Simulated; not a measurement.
A crystal relaxed with r2SCAN in a PAW code has space group Fm-3m (No. 225) and a = 10.518 Å.

| atom | site | x | y | z |
| --- | --- | --- | --- | --- |
| Cs | 8c | 0.2500 | 0.7500 | 0.7500 |
| Xx | 4a | 0.0000 | 0.0000 | 0.0000 |
| In | 4b | 0.5000 | 0.0000 | 0.0000 |
| Cl | 24e | 0.7413 | 0.0000 | 0.0000 |

With r2SCAN the gap is 1.61 eV and direct, at Γ. HSE06 gives a direct gap of 2.42 eV at Γ. Meshes: r2SCAN 4×4×4, HSE06 4×4×4.

Problem. Which element is Xx?
A. Ag
B. Li
C. Cu
D. Au

Solution. A. Xx is Ag: Cs2AgInCl6 in the elpasolite structure. Cs has 12 Cl at 3.72 Å; Ag has 6 Cl at 2.72 Å; In has 6 Cl at 2.54 Å; Cl has 1 In at 2.54 Å and 1 Ag at 2.72 Å and 4 Cs at 3.72 Å.

Spin-unpolarised throughout. Whether this structure exists isn't addressed.

No spin-orbit coupling is included; it can move band edges with weight on the heavy atoms by tenths of an eV.

Timing: 7 timed runs behind this (inputs of 10 atoms) needed 4.1 s to 4.2 min of wall time each (median 19 s), on 4 threads of Intel Xeon Platinum 8488C (Sapphire Rapids). The hosts were shared, so the times are rough. The program was a development build.
